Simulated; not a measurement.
SnS2 built on the 3R-MoS2 prototype at its r2SCAN+rVV10 geometry. The base run uses PBE on a modest mesh; each further run changes one setting, sensibly or not. Doubtful ones may also carry a cap on iterations. All numbers are computed, and spin polarisation is off unless an edit sets a moment.

Base input:
```yaml
crystal:
  lattice:
    - [1.7895413988, 1.0331922083, 6.0811431723]
    - [-1.7895413988, 1.0331922083, 6.0811431723]
    - [0.0, -2.0663844167, 6.0811431723]
  atoms:
    - { symbol: Sn, position: [1.6245e-06, 1.6245e-06, 1.6245e-06] }
    - { symbol: S, position: [0.4211326501, 0.4211326501, 0.4211326501] }
    - { symbol: S, position: [0.2455323921, 0.2455323921, 0.2455323921] }
kpoints:
  mp_grid: { grid: [6, 6, 6] }
hamiltonian:
  xc: pbe
scf:
  occupations: { method: fixed }
  n_extra_bands: 4
output:
  forces: true
  stress: true
  eigenvalues: true
  write_density: true
  write_potential: true
  elf: true
  volumetric_format: npy
```

Base results:
```
Basis set: ecut = 420 eV, 1293 PW (Γ), FFT grids on a1−a2, a2, −a2+a3
Symmetry: 6 space group operations
Space group: R3m (ITA 160)
k-points: 32 of 216 (time reversal used)
SCF converged after 7 iterations
Free energy (F): -7828.585443 eV
Fermi energy:    7.181596 eV
--- Forces (eV/Å), atoms counted from 1 ---
  atom   1  Sn      0.00000      0.00000    -0.00184
  atom   2  S       0.00000      0.00000      0.21861
  atom   3  S       0.00000      0.00000    -0.21685
--- Stress (GPa, compression-positive) ---
        2.981466       0.000000       0.000000
        0.000000       2.981466       0.000000
        0.000000       0.000000       2.977745
  P = ⅓ Tr σ = 2.9802 GPa (29.802 kbar)
```
The gap over this mesh is 0.547 eV.

Command: `dft run input.yaml --threads 4 --pin off --max-ram 3686MiB --backend cpu --events-out ev --progress --plain --runs-dir out`. It took 2.7 s on 4 threads of Arm Neoverse N1, on a shared host, load about 0.8 per core; peak host memory 0.37 GiB.

**Question.** The input is altered as follows. How does the run end?
```yaml
hamiltonian:
  xc: r2scan
```

**Answer.** The cutoff follows the functional, from 420 to 500 eV. The mean stress moves by -2.05 GPa and the gap on the mesh by +0.259 eV (to 0.806). It's another functional on the same cell, so totals aren't comparable.
```
Basis set: ecut = 500 eV, 1745 PW (Γ), FFT grids on a1−a3, a2−a3, a3
SCF converged after 8 iterations
Free energy (F): -7850.781603 eV
Fermi energy:    6.965669 eV
--- Forces (eV/Å), atoms counted from 1 ---
  atom   1  Sn      0.00000      0.00000    -0.00118
  atom   2  S       0.00000      0.00000    -0.04513
  atom   3  S       0.00000      0.00000      0.04629
--- Stress (GPa, compression-positive) ---
        0.986878       0.000000       0.000000
        0.000000       0.986878       0.000000
        0.000000       0.000000       0.811563
  P = ⅓ Tr σ = 0.9284 GPa (9.284 kbar)
--- Band table (eV; the first three rows and the last of 32) ---
  k-point 0: bands = […, 0.1474, 5.9618, 5.9618, 6.3406, 6.6277, 6.6277, 7.8667, 12.2936, 12.2936, 12.3631]
  k-point 1: bands = […, 0.3299, 3.9649, 5.1062, 5.4893, 6.4129, 6.7810, 8.9886, 11.3105, 12.8458, 13.0582]
  k-point 2: bands = […, 0.0053, 2.4603, 3.4177, 4.7431, 6.0275, 6.7199, 8.3974, 10.2464, 12.5421, 13.3432]
  k-point 31: bands = […, 1.3119, 4.2523, 5.8294, 5.8294, 6.8133, 6.8133, 8.9533, 12.0839, 12.2030, 12.2030]
```

**Question.** The input is altered as follows. How does the run end?
```yaml
scf:
  max_iter: 68
basis:
  ecutrho_ratio: 8
```

**Answer.** Energy, stress and gap stay within 1 meV an atom, 0.1 GPa and 0.005 eV of the base. The result hardly depends on this setting here.

One of the further runs printed
```
SCF converged after 7 iterations
Free energy (F): -7828.575804 eV
Fermi energy:    7.183027 eV
--- Forces (eV/Å), atoms counted from 1 ---
  atom   1  Sn      0.00000      0.00000    -0.00191
  atom   2  S       0.00000      0.00000      0.22648
  atom   3  S       0.00000      0.00000    -0.22466
--- Stress (GPa, compression-positive) ---
        3.051464       0.000000       0.000000
        0.000000       3.051464       0.000000
        0.000000       0.000000       3.037293
  P = ⅓ Tr σ = 3.0467 GPa (30.467 kbar)
--- Band table (eV; the first three rows and the last of 32) ---
  k-point 0: bands = […, 0.4704, 6.2309, 6.2309, 6.5578, 6.8595, 6.8595, 7.7299, 12.0141, 12.1247, 12.1247]
  k-point 1: bands = […, 0.6391, 4.2494, 5.3580, 5.7722, 6.6523, 7.0012, 8.8855, 11.1293, 12.6441, 12.7276]
  k-point 2: bands = […, 0.3340, 2.7915, 3.7339, 5.0512, 6.2804, 6.9300, 8.3379, 10.0914, 12.2984, 13.1030]
  k-point 31: bands = […, 1.5509, 4.5511, 6.1022, 6.1022, 7.0410, 7.0410, 8.8370, 11.6974, 12.0379, 12.0379]
```

**Question.** Which setting had been changed?
A. scf.occupations: gaussian 4
B. accuracy: high
C. kpoints.mp_grid.grid: [3, 3, 3]
D. basis.ecutwfc: 350

**Answer.** D. 1039 plane waves in place of 1293. The free energy moves by +3.2 meV an atom, the mean stress by +0.07 GPa and the gap on the mesh by 0.000 eV (to 0.547). The basis is too small: these are errors of the cutoff.

**Question.** These lines are set or replaced. What follows?
```yaml
scf:
  occupations: { method: methfessel_paxton, width: 0.2 }
```

**Answer.** Energy, stress and gap stay within 1 meV an atom, 0.1 GPa and 0.005 eV of the base. The term −TS is +0.6 meV an atom, of a sign that arises since this scheme's broadening is partly negative.

**Question.** The input is altered as follows. How does the run end?
```yaml
scf:
  occupations: { method: methfessel_paxton, width: 0.05 }
```

**Answer.** Energy, stress and gap stay within 1 meV an atom, 0.1 GPa and 0.005 eV of the base. The width is small against the gap, so it doesn't matter.

One of the further runs printed
```
SCF converged after 7 iterations
Free energy (F): -7828.511880 eV
Fermi energy:    7.185536 eV
--- Forces (eV/Å), atoms counted from 1 ---
  atom   1  Sn      0.00000      0.00000    -0.00199
  atom   2  S       0.00000      0.00000      0.24027
  atom   3  S       0.00000      0.00000    -0.23838
--- Stress (GPa, compression-positive) ---
        3.200321       0.000000       0.000000
        0.000000       3.200321       0.000000
        0.000000       0.000000       3.157787
  P = ⅓ Tr σ = 3.1861 GPa (31.861 kbar)
--- Band table (eV; the first three rows and the last of 32) ---
  k-point 0: bands = […, 0.4714, 6.2328, 6.2328, 6.5613, 6.8621, 6.8621, 7.7328, 12.0196, 12.1341, 12.1341]
  k-point 1: bands = […, 0.6403, 4.2503, 5.3608, 5.7750, 6.6546, 7.0043, 8.8875, 11.1354, 12.6520, 12.7350]
  k-point 2: bands = […, 0.3340, 2.7923, 3.7356, 5.0549, 6.2814, 6.9319, 8.3384, 10.0941, 12.3086, 13.1103]
  k-point 31: bands = […, 1.5525, 4.5529, 6.1042, 6.1042, 7.0441, 7.0441, 8.8405, 11.7039, 12.0489, 12.0489]
```

**Question.** Which setting had been changed?
A. scf.occupations: gaussian 4
B. basis.ecutwfc: 300
C. scf.occupations: tetrahedron
D. scf.mixing.preconditioner: resta

**Answer.** B. 797 plane waves in place of 1293. The free energy moves by +25 meV an atom, the mean stress by +0.21 GPa and the gap on the mesh by 0.000 eV (to 0.547). The basis is too small: these are errors of the cutoff.

No spin-orbit coupling is included; it can move band edges with weight on the heavy atoms by tenths of an eV.
